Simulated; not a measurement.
The elements of this relaxed trial crystal are hidden behind letters.

```
lattice vectors (Å)
   3.2777    0.0000    0.0000
   0.0000    3.2777    0.0000
   0.0000    0.0000    4.6798
fractional positions
X 0.5000 0.5000 0.5000
Z 0.0000 0.0000 0.0000
Q 0.0000 0.5000 0.2245
Q 0.5000 0.0000 0.7755
```

All numbers below come from DFT PBE, scalar-relativistic, plane waves, PAW. Settings of the last relaxation (4-atom cell): 420 eV, 8×8×6 k points, Gaussian smearing of 0.02 eV, no spin polarisation.

```
Space group                              : P-4m2 (No. 115)
Conventional cell                        : a = 3.278 Å, c = 4.680 Å
Volume per atom                          : 12.57 Å³
Density                                  : 3.30 g/cm³
Energy over the elements                 : −1.370 eV/atom
Gap on the 8×8×6 mesh of the 4-atom cell : 2.18 eV
```

Energies are uncorrected and count from the elements' standard states at the same level.

**Question.** X is a d-block element of period 4, Z is a p-block element of period 3 and Q is a p-block element of period 2. Which elements are they?

**Answer.** X = Sc, Z = Al, Q = N, so the formula is ScAlN2. Density times volume gives a mean mass of 3.30 × 12.57/1.6605 = 25.0 u per atom, and this set has 25.0 u. Sc has 4 N at 2.09 Å; Al is surrounded by 4 N at 1.95 Å; N has 2 Al at 1.95 Å and 2 Sc at 2.09 Å. Other sets within the hints have nearly the same mass, so mass alone doesn't settle it; this one was computed.

Kohn–Sham gaps at this level usually fall short of measured ones. Symmetry constrained the relaxation, so the result can be a saddle point. Another cell of ScAlN2 relaxed alike, in R-3m, lies 94 meV/atom lower, so this cell isn't the stable form at this level.

Wall time of the runs with 4 atoms in the input, where recorded: PBE single point, 1.2 s; PBE cell relaxation (3 runs), 7 to 17 s each. They ran on one thread of Intel Xeon 6975P-C (Granite Rapids). Launch command: `dft run input.yaml --threads 1 --pin off --max-ram 2560MiB --backend cpu --events-out ev --progress --plain --runs-dir out`. This isn't a like-for-like benchmark. The hosts were shared, and the program was a development build.
